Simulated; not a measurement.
Method: DFT PBE, scalar-relativistic, plane waves, PAW. All cells share a 420 eV cutoff and Γ-centred k meshes spaced about 0.3 Å⁻¹ or finer (0.25 for metals, 2π included). No spin polarisation.

Temperature and zero-point effects are left out.

Two relaxed structures of ZnSe7:

A.

Space group P3m1 (No. 156). a = 3.867 Å, b = 3.867 Å, c = 15.877 Å, α = 90.00°, β = 90.00°, γ = 120.00°
| atom | site | symmetry | x | y | z |
| --- | --- | --- | --- | --- | --- |
| Zn | 1a | 3m. | 0.0000 | 0.0000 | 0.1426 |
| Se | 1a | 3m. | 0.0000 | 0.0000 | 0.9745 |
| Se | 1b | 3m. | 0.3333 | 0.6667 | 0.1932 |
| Se | 1b | 3m. | 0.3333 | 0.6667 | 0.8772 |
| Se | 1a | 3m. | 0.0000 | 0.0000 | 0.4962 |
| Se | 1b | 3m. | 0.3333 | 0.6667 | 0.5930 |
| Se | 1c | 3m. | 0.6667 | 0.3333 | 0.4008 |
| Se | 1c | 3m. | 0.6667 | 0.3333 | 0.7815 |

B.

Space group Cmmm (No. 65). a = 7.114 Å, b = 7.266 Å, c = 7.016 Å, α = 90.00°, β = 90.00°, γ = 90.00°
```tsv
atom	site	symmetry	x	y	z
Zn	2b	mmm	0.5000	0.0000	0.0000
Se	4j	m2m	0.5000	0.2643	0.5000
Se	8m	..2	0.2500	0.2500	0.2205
Se	2a	mmm	0.0000	0.0000	0.0000
```

Problem. Which form is favoured at zero pressure, and by what margin per atom?

Solution. A is lower, by 239 meV/atom. A has space group P3m1 (No. 156), 25.7 Å³/atom and no gap on its mesh; B has space group Cmmm (No. 65), 22.7 Å³/atom and no gap. Counting Se atoms around Zn (those within 1.25 times the shortest such distance or 1.15 times the sum of covalent radii; a plus sign parts nearer from farther groups; the shortest distance is added where it is long for a bond), A has Zn 3+1 and B has Zn 8+4 from 3.0 Å. Both come from trial cells of a structure search.

No dispersion correction is applied, so the spacing and binding between layers, chains or molecules are poorly described (P3m1), and this can change margins and order among such cells. The zero gap of P3m1 may come from the functional, which often closes small gaps, or the cell may be a true semimetal. With atoms moved at random, A came back, yet its phonons dip to 23i cm⁻¹, so its stability is open. Other cells relaxed within their symmetry can be saddle points.

Wall times, where recorded: PBE cell relaxation (2 runs, 8 atoms), 2.3 to 4.7 min each on one thread; PBE phonon run, 26 min on 3 threads. They ran on Intel Xeon Platinum 8375C (Ice Lake). Launch command of the longest: `dft run input.yaml --threads 3 --pin off --max-ram 7680MiB --backend cpu --events-out ev --progress --plain --runs-dir out`. Each time covers all that its run computed. The hosts were shared, and the program was a development build.
